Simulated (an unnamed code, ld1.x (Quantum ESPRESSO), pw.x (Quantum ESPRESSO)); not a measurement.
## Equation-of-state test of one TM potential (Ru)

* Element: Ru (Z = 44)
* Generator: ld1.x (Quantum ESPRESSO) 7.5
* Type: norm-conserving Troullier–Martins (Kleinman–Bylander form)
* Functional: PBE
* Relativity: scalar-relativistic
* Frozen core: [Kr]
* Valence charge: 8
* Reference configuration: 4d6.5 5s0 5p0 (charge +1.5)
* Partial waves: 5p (bound, empty): rc 2.90 bohr; 4d (bound): rc 1.95 bohr; 5s (bound, empty): rc 2.35 bohr
* Local potential: the s channel
* Core correction: Bessel-smoothed model core inside 1.95 bohr

Crystal test: bcc Ru in pw.x 7.5, no spin, 15³ k-points, Fermi–Dirac smearing 0.01 Ry, cutoffs 70/280 Ry. The reference is all-electron LAPW (unnamed code) with the same functional, mesh and smearing; V0 and B0 come from Birch–Murnaghan fits to the pressures at five volumes. Errors are pseudo minus all-electron; Δ is the rms difference of the E(V) curves that follow from these fits, minima aligned, over ±6 % about the mean V0. Mesh and smearing are coarse, so the numbers serve the comparison and aren't converged zero-temperature values; the lattice is a test structure that the element need not adopt.

```
V (Å³/atom)  P all-electron (GPa)  P pseudo (GPa)
     13.482                 18.03           39.44
     13.837                  9.23           28.50
     14.192                  1.63           19.02
     14.547                 -4.93           10.79
     14.902                -10.59            3.65
```

All-electron: a0 = 3.056 Å (V0 = 14.28 Å³/atom), B0 = 274.2 GPa.

Pseudopotential: mean pressure error (GPa): +17.61. The pressure does not cross zero within the volumes sampled, so no fit is given. The largest radius (2.90 bohr) exceeds half the bond length (2.50 bohr), so the spheres overlap, which is one possible source of error among others. This is a poor potential for the solid.

Question: At the middle volume, how do free energy and pressure move when the wave cutoff is lowered (ecutrho kept at four times it)?

Answer:

```tsv
cutoff (Ry)	shift of F (meV/atom)	shift of P (GPa)
32	+2650.4	-138.61
42	+241.1	-21.30
56	+3.2	+0.15
```

The run at the middle volume (120 k-points, 10 iterations) took about 18 s on one core of a shared host (Neoverse-V1, 32 threads, 247 GiB, load 22).
